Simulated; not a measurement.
Level of theory: DFT PBE, scalar-relativistic, plane waves, PAW. All cells share a 420 eV cutoff and Γ-centred k meshes spaced at most about 0.3 Å⁻¹ (about 0.25 or finer for metals, 2π included). Spin is collinear.

All energies are static (0 K, no zero-point motion).

Two forms of MnSi4 were relaxed alike.

A. (parallel moments up to 1.1 μB)

```yaml
crystal:
  lattice:
    - [-2.64939, 2.64939, 2.64939]
    - [2.64939, -2.64939, 2.64939]
    - [2.64939, 2.64939, -2.64939]
  atoms:
    - { symbol: Mn, position: [0.00000, 0.00000, 0.00000] }
    - { symbol: Si, position: [0.50000, 0.50000, 0.50000] }
    - { symbol: Si, position: [0.00000, 0.00000, 0.50000] }
    - { symbol: Si, position: [0.00000, 0.50000, 0.00000] }
    - { symbol: Si, position: [0.50000, 0.00000, 0.00000] }
```

B. (parallel moments up to 2.5 μB)

```yaml
crystal:
  lattice:
    - [2.62645, 0.00000, 0.00000]
    - [-1.31323, 2.27458, 0.00000]
    - [0.00000, 0.00000, 12.41338]
  atoms:
    - { symbol: Mn, position: [0.00000, 0.00000, 0.00000] }
    - { symbol: Si, position: [0.00000, 0.00000, 0.40004] }
    - { symbol: Si, position: [0.00000, 0.00000, 0.59996] }
    - { symbol: Si, position: [0.00000, 0.00000, 0.80427] }
    - { symbol: Si, position: [0.00000, 0.00000, 0.19573] }
```

Question: Which form is favoured at zero pressure, and by what margin per atom?

Answer: A is lower, by 0.35 eV/atom. A has space group Im-3m (No. 229), 14.9 Å³/atom and no gap on its mesh; B has space group P6/mmm (No. 191), 14.8 Å³/atom and no gap. Counting Si atoms around Mn (those within 1.25 times the shortest such distance or 1.15 times the sum of covalent radii), A has Mn 8 and B has Mn 2. B holds Si–Si nets (shortest 2.48 Å); in A the shortest Si–Si distance is 2.65 Å, near bonding range too. Even the lower one lies +0.11 eV/atom against the reference forms of the elements (uncorrected), so neither is stable at this level. Both come from invented guesses.

The magnetic state reached may not be the lowest. Cells relaxed within their symmetry can be saddle points. Some types were kept out of the candidates beforehand, so the set may lack a known form.
